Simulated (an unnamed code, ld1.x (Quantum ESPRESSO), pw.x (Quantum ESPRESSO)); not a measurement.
**From atom to crystal: TM potential for aluminium**

```json
{
  "Element": "Al (Z = 13)",
  "Generator": "ld1.x (Quantum ESPRESSO) 7.5",
  "Type": "norm-conserving Troullier–Martins (Kleinman–Bylander form)",
  "Functional": "PBE",
  "Relativity": "scalar-relativistic",
  "Frozen core": "[Ne]",
  "Valence charge": "3",
  "Reference configuration": "3s2 3p1",
  "Partial waves": "3s (bound): rc 1.90 bohr; 3p (bound): rc 1.95 bohr; 3d channel at 0.05 Ry: rc 1.85 bohr",
  "Local potential": "all-electron potential smoothed inside 1.80 bohr (lloc = -1)",
  "Core correction": "Bessel-smoothed model core inside 1.35 bohr"
}
```

Atomic tests: cutoffs needed: 10 Ry and 30 Ry (the cutoffs (Ry, on a coarse ladder) from which the occupation-weighted sum of valence levels, in a spherical-Bessel basis at the reference potential, stays within 10 and 1 mRy of its value at 400 Ry); ghost test: no extra level below or beside the all-electron valence levels (s, p, d, f tested) (spherical-Bessel basis up to 400 Ry, 20 bohr box); largest excitation error: +16 meV (all-electron minus pseudo) for 3s1 3p0, out of 7 test configurations.

Crystal test: diamond Al in pw.x 7.5, no spin, 8³ k-points, Fermi–Dirac smearing 0.01 Ry, cutoffs 50/200 Ry. The reference is all-electron LAPW (unnamed code) with the same functional, mesh and smearing; V0 and B0 come from Birch–Murnaghan fits to the pressures at five volumes. Errors are pseudo minus all-electron; Δ is the rms difference of the E(V) curves that follow from these fits, minima aligned, over ±6 % about the mean V0. Mesh and smearing are coarse, so the numbers serve the comparison and aren't converged zero-temperature values; the lattice is a test structure that the element need not adopt.

All-electron: a0 = 6.051 Å (V0 = 27.69 Å³/atom), B0 = 36.9 GPa.

Problem. How far does the potential miss the all-electron equation of state?

Solution. mean pressure error (GPa): -0.22; a0 (Å): 6.039; a0 error (%): -0.20; B0 error (%): +0.7; Δ (meV/atom): 1.3.

```json
{"V (Å³/atom)": "26.322", "P all-electron (GPa)": "2.08", "P pseudo (GPa)": "1.82"}
{"V (Å³/atom)": "27.014", "P all-electron (GPa)": "0.96", "P pseudo (GPa)": "0.73"}
{"V (Å³/atom)": "27.707", "P all-electron (GPa)": "-0.02", "P pseudo (GPa)": "-0.24"}
{"V (Å³/atom)": "28.400", "P all-electron (GPa)": "-0.88", "P pseudo (GPa)": "-1.08"}
{"V (Å³/atom)": "29.092", "P all-electron (GPa)": "-1.64", "P pseudo (GPa)": "-1.83"}
```

Problem. At the middle volume, how do free energy and pressure move when the wave cutoff is lowered (ecutrho kept at four times it)?

Solution.

```
cutoff (Ry)  shift of F (meV/atom)  shift of P (GPa)
         22                  +23.8             -0.26
         30                   +3.4             -0.10
         40                   +0.9             +0.02
```

The 8 pw.x runs together took about 86 s on one core of a shared server CPU.
